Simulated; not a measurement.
# SrAlSiH: the cost of one run

Program: an electronic-structure code. Level of theory: DFT PBE, scalar-relativistic, plane waves, PAW. These are calculated values, not measurements.

## Step 1: Starting point

The structure is trigonal, space group P3m1 (No. 156). The conventional cell has a = 4.231 Å, b = 4.231 Å, c = 4.947 Å, α = 90.00°, β = 90.00°, γ = 120.00°. Sr (site symmetry 3m) is surrounded by 3 H at 2.50 Å. Around Al (site symmetry 3m) lie 1 H at 1.76 Å and 3 Si at 2.49 Å. Si (site symmetry 3m) has 3 Al at 2.49 Å as nearest neighbours. H (site symmetry 3m) is surrounded by 1 Al at 1.76 Å and 3 Sr at 2.50 Å.

As a file:

```cif
data_structure
_symmetry_space_group_name_H-M 'P3m1'
_symmetry_Int_Tables_number 156
_cell_length_a 4.2311
_cell_length_b 4.2311
_cell_length_c 4.9469
_cell_angle_alpha 90.000
_cell_angle_beta 90.000
_cell_angle_gamma 120.000
_cell_volume 76.70
loop_
_atom_site_label
_atom_site_type_symbol
_atom_site_symmetry_multiplicity
_atom_site_Wyckoff_symbol
_atom_site_fract_x
_atom_site_fract_y
_atom_site_fract_z
_atom_site_occupancy
Sr1 Sr 1 a 0.00000 0.00000 0.00136 1
Al1 Al 1 c 0.66667 0.33333 0.46090 1
Si1 Si 1 b 0.33333 0.66667 0.55473 1
H1 H 1 c 0.66667 0.33333 0.10601 1
```

It goes back to an entry of the Materials Project, which need not be the stable form.

It is the result of an earlier relaxation at this level (volume 19.17 Å³/atom; gap on the mesh: 0.61 eV).

## Step 2: The reference cell

The reference gives a free energy of -4735.1590 eV, pressure 0.00 GPa, largest force 0.000 eV/Å and gap on the mesh 0.61 eV. It was computed beforehand with the settings of the runs below.

## Step 3: The scan: a sublattice displacement scan

Every H atom is moved by x along the Cartesian unit vector (0.000, 0.000, 1.000); the cell and all other atoms stay fixed. Forces below are components along that vector, summed over the moved atoms.

## Step 4: Point x = -0.500 Å

The input, input.yaml:

```yaml
crystal:
  lattice:
    - [4.2311341922, 0.0, 0.0]
    - [-2.1155670961, 3.6642696973, 0.0]
    - [0.0, 0.0, 4.9469107635]
  atoms:
    - { symbol: Sr, position: [1.0, 0.0, 0.0013610866] }
    - { symbol: Al, position: [0.6666666667, 0.3333333333, 0.4609013024] }
    - { symbol: Si, position: [0.3333333333, 0.6666666667, 0.5547300194] }
    - { symbol: H, position: [0.6666666667, 0.3333333333, 0.0049344121] }
basis:
  ecutwfc: 420
kpoints:
  mp_grid: { grid: [9, 9, 6] }
hamiltonian:
  xc: pbe
scf:
  occupations: { method: gaussian, width: 0.05 }
output:
  forces: true
  stress: true
  eigenvalues: true
```

What time and memory should one allow on 1 thread of an Arm CPU, shared host?

About 8.8 s, with a peak of 0.37 GiB.
